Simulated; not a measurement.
## CrNiP, single run

Launch command:

```bash
dft run input.yaml --threads 1 --pin off --max-ram 2560MiB --backend cpu --events-out ev --progress --plain --runs-dir out
```

Input:

```yaml
crystal:
  lattice:
    - [6.02023, 0.0, 0.0]
    - [-3.010115, 5.213675, 0.0]
    - [0.0, 0.0, 3.605034]
  atoms:
    - { symbol: Ni, position: [0.2515, 0.0, 0.0] }
    - { symbol: Ni, position: [0.7485, 0.7485, 0.0] }
    - { symbol: Ni, position: [0.0, 0.2515, 0.0] }
    - { symbol: Cr, position: [0.5729, 0.0, 0.5] }
    - { symbol: Cr, position: [0.4271, 0.4271, 0.5] }
    - { symbol: Cr, position: [0.0, 0.5729, 0.5] }
    - { symbol: P, position: [0.0, 0.0, 0.5] }
    - { symbol: P, position: [0.3333, 0.6667, 0.0] }
    - { symbol: P, position: [0.6667, 0.3333, 0.0] }
  symmetry: { tolerance: 0.0003 }
kpoints:
  mp_grid: { grid: [4, 4, 5], shift: [0, 0, 0] }
magnetization:
  spin_polarized: false
scf:
  occupations: { method: methfessel_paxton, width: 0.025 }
  convergence: { dr2_threshold: 1.0e-09 }
hamiltonian:
  pseudopotentials: { kind: paw }
  xc: r2scan
basis:
  ecutwfc: 500
output:
  forces: true
  stress: true
  eigenvalues: true
```

Origin of the cell: a known structure type with other elements, at an estimated volume, so it need not be a known compound.

Output (shortened):

```
Warning: the atoms were moved onto the symmetric positions of the space group found under crystal.symmetry.tolerance 3.0e-4 (fractional; no operation is sought that the atoms, as they stand i […]
Warning: output.stress: scf.convergence.dr2_threshold = 1e-9 eV is looser than the 9e-10 eV advised for a printed stress (1e-10 eV for each atom of the cell: 9). What an SCF threshold leaves […]
Pseudopotentials: kind: paw
Pseudopotential: Ni, paw, valence charge 18, recommended cutoff 500 eV (meta_gga), Ni.paw
Pseudopotential: Cr, paw, valence charge 14, recommended cutoff 500 eV (meta_gga), Cr.paw
Pseudopotential: P, paw, valence charge 5, recommended cutoff 500 eV (meta_gga), P.paw
Functional definition: r2SCAN
  exchange = r2scan_x(k0 = k0, k1 = k1, a1 = a1)
  correlation = r2scan_c
Crystal: 9 atoms, lattice volume = 113.153 Å³
Basis set: ecut = 500 eV, 2833 PW (Γ), exchange–correlation on 180×180×108 points (64 copies of the dense FFT grid, shifted against one another)
[… 13 lines left out …]
Initial density: superposition of atomic densities (neutral atoms: chi_scale 0, normalization atom), corrected by the library's trained network
Functional: x = r2scan, c = r2scan; τ floored in thin density (d = 2e-4 eV/Å³)
SCF iter   1: F=—  HF=-29963.569163 eV  Δρ=6.07e-2  dr2=4.31e0  dr2_τ=2.67e-1  defer=1
SCF iter   2: F=—  HF=-29965.734201 eV  S|Δr|=    0.00e0  Δρ=2.28e-1  dr2=5.84e1  dr2_τ=6.68e-1  defer=40  recentre
SCF iter   3: F=—  HF=-29963.576208 eV  S|Δr|=    0.00e0  Δρ=2.39e-2  dr2=6.43e-1  dr2_τ=6.34e-3  defer=30
SCF iter   4: F=—  HF=-29963.548031 eV  S|Δr|=    0.00e0  Δρ=5.92e-3  dr2=1.70e-2  dr2_τ=1.90e-3  defer=40
SCF iter   5: F=—  HF=-29963.579612 eV  S|Δr|=    0.00e0  Δρ=2.48e-2  dr2=6.15e-1  dr2_τ=7.17e-3  defer=29
SCF iter   6: F=—  HF=-29963.551530 eV  S|Δr|=    0.00e0  Δρ=2.52e-3  dr2=4.20e-3  dr2_τ=1.78e-4  defer=34
SCF iter   7: F=—  HF=-29963.552569 eV  S|Δr|=    0.00e0  Δρ=1.70e-3  dr2=1.78e-3  dr2_τ=5.58e-5  defer=34
SCF iter   8: F=—  HF=-29963.553076 eV  S|Δr|=    0.00e0  Δρ=2.69e-3  dr2=7.91e-3  dr2_τ=7.34e-5  defer=34  recentre
SCF iter   9: F=—  HF=-29963.552796 eV  S|Δr|=    0.00e0  Δρ=3.53e-4  dr2=1.46e-4  dr2_τ=1.85e-6  defer=34
SCF iter  10: F=—  HF=-29963.552802 eV  S|Δr|=    0.00e0  Δρ=6.18e-5  dr2=2.94e-6  dr2_τ=1.06e-7  defer=30
SCF iter  11: F=—  HF=-29963.552799 eV  S|Δr|=    0.00e0  Δρ=3.39e-5  dr2=1.29e-6  dr2_τ=2.41e-8  defer=30
SCF iter  12: F=—  HF=-29963.552799 eV  S|Δr|=    0.00e0  Δρ=4.17e-6  dr2=1.65e-8  dr2_τ=4.68e-10  defer=30
SCF iter  13: F=—  HF=-29963.552799 eV  S|Δr|=    0.00e0  Δρ=1.74e-6  dr2=4.24e-9  dr2_τ=4.49e-11  defer=30
SCF iter  14: F=—  HF=-29963.552799 eV  S|Δr|=    0.00e0  Δρ=1.25e-6  dr2=2.18e-9  dr2_τ=3.10e-11  defer=30
SCF iter  15: F=-29963.552799 eV  HF=-29963.552799 eV  S|Δr|=    0.00e0  Δρ=5.77e-7  dr2=3.12e-10  dr2_τ=3.70e-12
SCF 1 converged in 15 iterations: F = -29963.552799 eV  dr2 = 3.12e-10
SCF converged after 15 iterations
Stability not checked: this state was not tested for a lower state beside it, because cold or Methfessel-Paxton smearing, or corrected tetrahedra, fill the levels in a way that the test cannot read (fill_not_monotonic; […]
Free energy (F): -29963.552799 eV
Harris-Foulkes:  -29963.552799 eV  (|F-HF|=2.62e-10)
Internal energy: -29963.552982 eV  (E = F + TS)
E sigma→0 (E₀):  -29963.552845 eV
Entropy (-TS):   0.000183 eV (0.020 meV/atom)
Fermi energy:    15.582467 eV
--- Per-component energies (eV) ---
  E_band       = -1599.535738
  E_kinetic    = 2091.418870
  E_local      = -17051.948104  (includes V_loc(G=0)·N_el)
  E_nonlocal   = 2262.391922
  E_hartree    = 7317.604498
  E_xc         = -823.221394
  E_vxc        = -1145.811539  (∫ρ·V_xc dr)
  E_paw        = -10276.308308  (= ΣΔE_a)
  E_vpaw       = -2463.557650  (= ΣTr[D̂ρ^β])
  E_aug_tail   = 0.001345  (compensation charges beyond the density's cutoff)
  E_vtau       = 72.758478  (kinetic-family band-sum trace: ∫τ·v_τ [+ j·A + Jᵃ·Aᵃ] dr)
  E_ewald      = -13481.502097
  E_core_change = -1.989714  (= ΣΔE_core)
  E_smearing   = 0.000183  (= −TS)
  Σ components = -29963.552799   (vs F -29963.552799, Δ=0.00e0)
--- Forces (eV/Å), atoms counted from 1 ---
  atom   1  Ni     0.024673     0.000000     0.000000
  atom   2  Ni    -0.012336    -0.021367     0.000000
  atom   3  Ni    -0.012336     0.021367     0.000000
  atom   4  Cr     0.874827     0.000000     0.000000
  atom   5  Cr    -0.437414    -0.757623     0.000000
  atom   6  Cr    -0.437414     0.757623     0.000000
  atom   7  P      0.000000    -0.000000     0.000000
  atom   8  P      0.000000     0.000000     0.000000
  atom   9  P      0.000000    -0.000000     0.000000
  max |Σ_I F_I| component: 1.39e-16 eV/Å
--- Stress (GPa, compression-positive) ---
      -27.900782       0.000000       0.000000
        0.000000     -27.900782       0.000000
        0.000000       0.000000     -20.851843
  P = ⅓ Tr σ = -25.5511 GPa (-255.511 kbar)
```

Caveats: no spin polarisation, so a magnetic state may lie lower; the SCF threshold is looser than advised for a stress; the given cell is far from equilibrium, with atoms too close or a volume far off; the k mesh is coarse if the cell is a metal.

It ran for 35 s on 1 thread of Arm Neoverse V1 (shared host), peak memory 0.58 GiB, from the program's own first density.
